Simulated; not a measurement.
ScBi (honeycomb monolayer) was relaxed with 5 functionals, cell and atoms free, the symmetry of the start kept (meshes: PBE 6×6×1, r2SCAN 6×6×1, PBEsol 6×6×1, LDA 6×6×1, HSE06 6×6×1). No spin polarisation and no zero-point or thermal motion; the cell was built from a prototype and may be hypothetical.

The LDA result:
```yaml
crystal:
  lattice:
    - [4.78373, 0.00000, 0.00000]
    - [-2.39187, 4.14283, 0.00000]
    - [0.00000, 0.00000, 24.60000]
  atoms:
    - { symbol: Sc, position: [0.33333, 0.66667, 0.33333] }
    - { symbol: Bi, position: [0.66667, 0.33333, 0.33333] }
```
Two periodic directions, a and b.

The sheet's in-plane cell has a = 4.784 Å, b = 4.784 Å (γ = 120.0°), and its outermost atoms lie 0.00 Å apart along the normal. Around Sc lie 3 Bi at 2.76 Å; around Bi lie 3 Sc at 2.76 Å.

(1) What lattice does PBE give?

(2) How does the cell change with HSE06?

(3) Held at the r2SCAN cell, what mean stress do LDA and PBE find, and does its sign point to their own minimum?

Answers

(1) a = 4.896 Å; the area differs by +4.8 % from LDA's. Sc has 3 Bi at 2.83 Å; Bi has 3 Sc at 2.83 Å.

(2) a = 4.860 Å; the area differs by +3.2 % from LDA's. Sc has 3 Bi at 2.81 Å; Bi has 3 Sc at 2.81 Å.

(3) Yes. LDA -0.95 N/m, and its relaxed area is -3.4 % from r2SCAN's; PBE +0.34 N/m, and its relaxed area is +1.2 % from r2SCAN's. Compression counts positive, so a positive stress asks for a larger cell.

Cost: 7 timed runs behind this (inputs of 2 atoms) took 3.7 to 96 s of wall time each (median 25 s), on 2 threads of AMD EPYC 7R13 (Zen 3), plus one NVIDIA H100 GPU for 5 of the runs. Of these: LDA single point, 3.7 s on 2 threads; HSE06 relaxation, 96 s on one NVIDIA H100 GPU, with 2 threads. This isn't a like-for-like benchmark. The hosts were shared with other jobs. The program was a development build.
